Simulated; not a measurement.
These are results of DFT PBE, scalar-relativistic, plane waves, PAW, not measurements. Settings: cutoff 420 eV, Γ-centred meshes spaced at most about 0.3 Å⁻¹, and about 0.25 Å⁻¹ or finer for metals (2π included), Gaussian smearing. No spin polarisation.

Each guess is relaxed in cell and atoms at zero pressure, on a coarse mesh first where it starts far from rest and then on a converged one. The steps can't lower the symmetry of the start, but it can rise. Energies are static (0 K, no zero-point motion).

Two unrelaxed guesses for HfTe2W2:

A.

```xyz
5
Lattice="4.1277 0.0000 0.0000 0.0000 4.1277 0.0000 0.0000 0.0000 8.3946" Properties=species:S:1:pos:R:3 pbc="T T T"
Hf    2.0639    2.0639    5.3017
Te    2.0639    0.0000    4.3155
Te    0.0000    2.0639    4.3155
W     2.0639    0.0000    0.8471
W     0.0000    2.0639    0.8471
```

B.

```xyz
5
Lattice="4.5326 0.0000 0.0000 -2.2663 3.9253 0.0000 0.0000 0.0000 8.0090" Properties=species:S:1:pos:R:3 pbc="T T T"
Hf    0.0000    0.0000    0.0000
Te    2.2663    1.3084    3.0123
Te    0.0000    2.6169    4.9966
W     2.2663    1.3084    5.8141
W     0.0000    2.6169    2.1949
```

**Question.** Do they relax into the same structure? If not, which is lower?

**Answer.** No. B ends lower, by 0.40 eV/atom. A: P4mm at 28.6 Å³/atom → P4mm at 23.8 Å³/atom; B: P-3m1 at 28.5 Å³/atom → P-3m1 at 27.1 Å³/atom. Counting Te atoms around Hf and W (those within 1.25 times the shortest such distance or 1.15 times the sum of covalent radii), the end of A has Hf 4, W 1 and the end of B has Hf 6, W 4. The end of A holds Te–Te nets (shortest 2.87 Å); in the end of B the shortest Te–Te distance is 4.31 Å. End of A. Conventional cell: a = 4.065 Å, c = 7.208 Å. Around Hf lie 4 W at 2.88 Å and 4 Te at 3.11 Å; Te has 1 W at 2.82 Å, 4 Te at 2.87 Å and 2 Hf at 3.11 Å; W has 1 Te at 2.82 Å, 4 W at 2.87 Å and 2 Hf at 2.88 Å. End of B. Conventional cell: a = 4.579 Å, c = 7.470 Å. Hf is surrounded by 6 W at 2.74 Å and 6 Te at 3.34 Å; around Te lie 1 W at 2.74 Å, 3 W at 2.96 Å and 3 Hf at 3.34 Å; W has 3 Hf at 2.74 Å, 1 Te at 2.74 Å, 3 Te at 2.96 Å and 3 W at 2.99 Å.

Ends held by symmetry can be saddle points. Neither end is the lowest form computed: that has space group P-3m1 (No. 164) and lies 229 meV/atom below the better end. Even the lowest of the cells shown lies +0.50 eV/atom against the elements. No dispersion correction is applied, so the spacing and binding between layers, chains or molecules are poorly described (P-3m1), and this can change margins and order among such cells. Spin–orbit coupling, which can matter for Hf, Te and W, is left out. Some types were kept out of the candidates beforehand, so the set may lack a known form.
